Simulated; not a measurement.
input.yaml

```yaml
crystal:
  lattice:
    - [3.7332318075, 0.0, 0.0]
    - [-1.8666159037, 3.2330735835, 0.0]
    - [0.0, 0.0, 12.1326207409]
  atoms:
    - { symbol: "Y", position: [1.0, 0.0, 0.0], spin: -0.33 }
    - { symbol: "Y", position: [1.0, 0.0, 0.5], spin: -0.33 }
    - { symbol: "Y", position: [0.3333333333, 0.6666666667, 0.25], spin: -0.362 }
    - { symbol: "Y", position: [0.6666666667, 0.3333333333, 0.75], spin: -0.362 }
hamiltonian:
  xc: r2scan
  pseudopotentials:
    kind: paw
    paw:
      "Y": "pseudopotentials/Y.paw"
basis:
  ecutwfc: 500
  fft_grid_basis: typed
kpoints:
  mp_grid: { grid: [13, 13, 4], shift: [0, 0, 0] }
magnetization:
  spin_polarized: true
scf:
  occupations: { method: fermi_dirac, width: 0.05 }
output:
  stress: true
```

Output

```
Engine: dft, aarch64-unknown-linux-gnu
Pseudopotentials: kind: paw
Pseudopotential: Y, paw, valence charge 11, recommended cutoff 500 eV (meta_gga) 
Functional definition: r2SCAN
  parameter k0 = 0.174
  parameter k1 = 0.065
  parameter a1 = 4.9479
  exchange = r2scan_x(k0 = k0, k1 = k1, a1 = a1)
  correlation = r2scan_c
Crystal: 4 atoms, lattice volume = 146.438 Å³
Basis set: ecut = 500 eV, 3681 PW (Γ), exchange–correlation on 120×120×360 points (64 copies of the dense FFT grid, shifted against one another)
Bands: 28, of which v1, the nominal top of the filled ones, is band 22 counted from 1 (21 counted from 0)
Symmetry: 24 space group operations
Space group: P63/mmc (ITA 194), of the structure as read, at distance tolerance 5.3e-5 Å
Magnetic group: BNS 194.263 (UNI 1493), of the structure as read, at distance tolerance 5.3e-5 Å
k-points: 63 of 676
Non-local potential: Y, projectors of the file, l = 0: 3, l = 1: 2, l = 2: 2, l = 3: 1
PAW form: soft (Blöchl's): semilocal exchange-correlation on the pseudo side does not see the compensation charge
PAW frozen core: Y, regenerated for the run's functional (the file was generated under x = pbe(κ = 0.804, μ = 0.2195149727645171), c = pbe(β = 0.06672455060314922))
PAW one-centre angular grid: Y, 590 points (default); XC on 160 Gauss nodes
Initial density: superposition of atomic densities (chi_scale 0.1, normalization cell)
Starting moments: Σ|m| = 1.384 μB on 4 of 4 sites
Initial wavefunctions: pseudopotential atomic-orbital guess
Functional: x = r2scan, c = r2scan; τ floored in thin density (d = 2e-4 eV/Å³)
iter 1 solved again at ethr=1.38e-3 eV; its pass at ethr=3.10e-3 eV (dr2=6.06e-1 eV) is discarded
SCF iter   1: F=—  HF=-15438.493040 eV  |F-HF|=—  |Δ(HF+E_count)|=         —  Δρ=1.06e-2 (↑6.27e-3 ↓1.06e-2)  dr2=6.24e-1  dr2_τ=4.65e-3  dr2_m=1.39e-2  M=-1.014 μB ∫|m|=1.014 μB  β_m=1.00  ethr=1.38e-3  ⟨swp⟩=1.2  Hψ=17966  notcnv=0
Mixer restart at iter 1: flushing history
spin=Collinear: Kerker preconditioning applied to the charge; magnetization (m = ρ↑ − ρ↓) channel mixes plain (no charge-response kernel on spin).
SCF iter   2: F=—  HF=-15438.683966 eV  |F-HF|=—  |Δ(HF+E_count)|=   1.91e-1  Δρ=7.11e-3 (↑6.28e-3 ↓7.11e-3)  dr2=4.14e-1  dr2_τ=6.57e-4  dr2_m=2.92e-3  M=-1.215 μB ∫|m|=1.215 μB  β_m=0.30  ethr=1.38e-3  ⟨swp⟩=2.0  Hψ=4933  notcnv=0  κ⁻¹=1.0e0(r=1)
...
SCF iter  13: F=—  HF=-15438.739812 eV  |F-HF|=—  |Δ(HF+E_count)|=   3.07e-6  Δρ=2.87e-5 (↑2.87e-5 ↓2.15e-5)  dr2=3.28e-6  dr2_τ=2.89e-8  dr2_m=2.87e-7  M=-2.707 μB ∫|m|=2.939 μB  β_m=1.00  ethr=1.13e-8  ⟨swp⟩=2.1  Hψ=5132  notcnv=0  defer=209  κ⁻¹=2.0e-5(r=8)
SCF iter  14: F=—  HF=-15438.739826 eV  |F-HF|=—  |Δ(HF+E_count)|=   1.44e-5  Δρ=2.00e-5 (↑2.00e-5 ↓1.27e-5)  dr2=1.63e-6  dr2_τ=6.65e-9  dr2_m=1.08e-7  M=-2.713 μB ∫|m|=2.948 μB  β_m=1.00  ethr=7.46e-9  ⟨swp⟩=3.1  Hψ=7729  notcnv=0  defer=209  κ⁻¹=4.1e-6(r=8)
SCF iter  15: F=—  HF=-15438.739830 eV  |F-HF|=—  |Δ(HF+E_count)|=   3.60e-6  Δρ=1.40e-5 (↑1.40e-5 ↓5.86e-6)  dr2=5.64e-7  dr2_τ=4.29e-9  dr2_m=7.15e-8  M=-2.716 μB ∫|m|=2.951 μB  β_m=1.00  ethr=3.71e-9  ⟨swp⟩=2.0  Hψ=6549  notcnv=0  defer=209  κ⁻¹=2.6e-6(r=8)
SCF iter  16: F=—  HF=-15438.739832 eV  |F-HF|=—  |Δ(HF+E_count)|=   2.10e-6  Δρ=1.05e-5 (↑1.05e-5 ↓5.46e-6)  dr2=2.47e-7  dr2_τ=2.73e-9  dr2_m=5.42e-8  M=-2.718 μB ∫|m|=2.952 μB  β_m=1.00  ethr=1.28e-9  ⟨swp⟩=2.2  Hψ=6691  notcnv=0  defer=209  κ⁻¹=3.6e-5(r=8)
SCF iter  17: F=—  HF=-15438.739834 eV  |F-HF|=—  |Δ(HF+E_count)|=   2.42e-6  Δρ=7.01e-6 (↑7.01e-6 ↓4.91e-6)  dr2=7.70e-8  dr2_τ=1.40e-9  dr2_m=3.83e-8  M=-2.720 μB ∫|m|=2.955 μB  β_m=1.00  ethr=5.62e-10  ⟨swp⟩=3.0  Hψ=7702  notcnv=0  defer=209  κ⁻¹=2.4e-5(r=8)
SCF iter  18: F=—  HF=-15438.739836 eV  |F-HF|=—  |Δ(HF+E_count)|=   1.10e-6  Δρ=5.42e-6 (↑5.42e-6 ↓4.09e-6)  dr2=4.11e-8  dr2_τ=1.13e-9  dr2_m=2.36e-8  M=-2.721 μB ∫|m|=2.957 μB  β_m=1.00  ethr=1.75e-10  ⟨swp⟩=3.0  Hψ=7727  notcnv=0  defer=209  κ⁻¹=2.2e-5(r=8)
SCF iter  19: F=—  HF=-15438.739836 eV  |F-HF|=—  |Δ(HF+E_count)|=   8.50e-7  Δρ=3.68e-6 (↑3.68e-6 ↓3.37e-6)  dr2=2.09e-8  dr2_τ=6.38e-10  dr2_m=1.14e-8  M=-2.723 μB ∫|m|=2.959 μB  β_m=1.00  ethr=9.33e-11  ⟨swp⟩=3.0  Hψ=7885  notcnv=0  defer=209  κ⁻¹=4.0e-5(r=8)
SCF iter  20: F=—  HF=-15438.739837 eV  |F-HF|=—  |Δ(HF+E_count)|=   5.61e-7  Δρ=1.65e-6 (↑1.54e-6 ↓1.65e-6)  dr2=5.80e-9  dr2_τ=8.45e-11  dr2_m=1.80e-9  M=-2.725 μB ∫|m|=2.961 μB  β_m=1.00  ethr=4.74e-11  ⟨swp⟩=3.8  Hψ=9900  notcnv=0  defer=209  κ⁻¹=9.3e-5(r=8)
SCF iter  21: F=-15438.739837 eV  HF=-15438.739837 eV  |F-HF|=1.62e-9  |Δ(HF+E_count)|=   4.86e-8  Δρ=6.60e-7 (↑6.60e-7 ↓5.14e-7)  dr2=1.08e-9  dr2_τ=2.44e-11  dr2_m=1.60e-10  M=-2.726 μB ∫|m|=2.963 μB  ethr=1.32e-11  ⟨swp⟩=1.3  Hψ=14674  notcnv=0
SCF 1 converged in 21 iterations: F = -15438.739837 eV  dr2 = 1.08e-9
this state was not tested for a lower state beside it, because the mixer in use, unlike msr1, does not test its closes by its own steps (another_mixer; see scf.mixing.algorithm and scf.lower_state_search)
SCF converged after 21 iterations
Magnetization: -2.7259 μB (20.6371 up, 23.3629 down)
Absolute magnetization: 2.9634 μB (∫|ρ↑−ρ↓|, with the PAW one-centre terms)
Spin contamination: 0.1532 ħ² per cell (⟨S²⟩ above its minimum at these occupations)
Per-site moments (μB) at R_I (Å): [(-0.4584718136006568, 1.5349048852202805), (-0.45847181360065703, 1.5349048852202805), (-0.3728445876467868, 1.5349048852202805), (-0.3728445876467868, 1.5349048852202805)]
Free energy (F): -15438.739837 eV
Harris-Foulkes:  -15438.739837 eV  (|F-HF|=1.62e-9)
Internal energy: -15438.705881 eV  (E = F + TS)
E sigma→0 (E₀):  -15438.722859 eV
Entropy (-TS):   -0.033956 eV (-8.489 meV/atom)
Fermi energy:    8.325380 eV
--- Per-component energies (eV) ---
  E_band       = -581.025750
  E_kinetic    = 1208.675942
  E_local      = -2603.976651  (includes V_loc(G=0)·N_el)
  E_nonlocal   = 198.161372
  E_hartree    = 823.310093
  E_xc         = -667.067066
  E_vxc        = -880.963130  (∫ρ·V_xc dr)
  E_paw        = -11366.110595  (= ΣΔE_a)
  E_vpaw       = -197.796373  (= ΣTr[D̂ρ^β])
  E_aug_tail   = 0.000013  (compensation charges beyond the density's cutoff)
  E_vtau       = 48.252856  (kinetic-family band-sum trace: ∫τ·v_τ [+ j·A + Jᵃ·Aᵃ] dr)
  E_ewald      = -3031.083175
  E_core_change = -0.615814  (= ΣΔE_core)
  E_smearing   = -0.033956  (= −TS)
  E_closure    = -0.000000  (closes the sum)
  Σ components = -15438.739837   (vs F -15438.739837, Δ=0.00e0)
--- Stress (GPa, compression-positive) ---
       -2.721785      -0.000000       0.000000
       -0.000000      -2.721785       0.000000
        0.000000       0.000000      -2.457829
  P = ⅓ Tr σ = -2.6338 GPa (-26.338 kbar)
```

Cost: a run of the r2SCAN equation of state behind this (4 atoms in its input) needed 25 s of wall time on 2 threads of Intel Xeon 6975P-C (Granite Rapids), with a peak memory of 0.92 GiB. Command: `dft run input.yaml --threads 2 --pin off --max-ram 6144MiB --backend cpu --events-out ev --progress --plain --runs-dir out`. The host was shared with other jobs. The program was a development build.
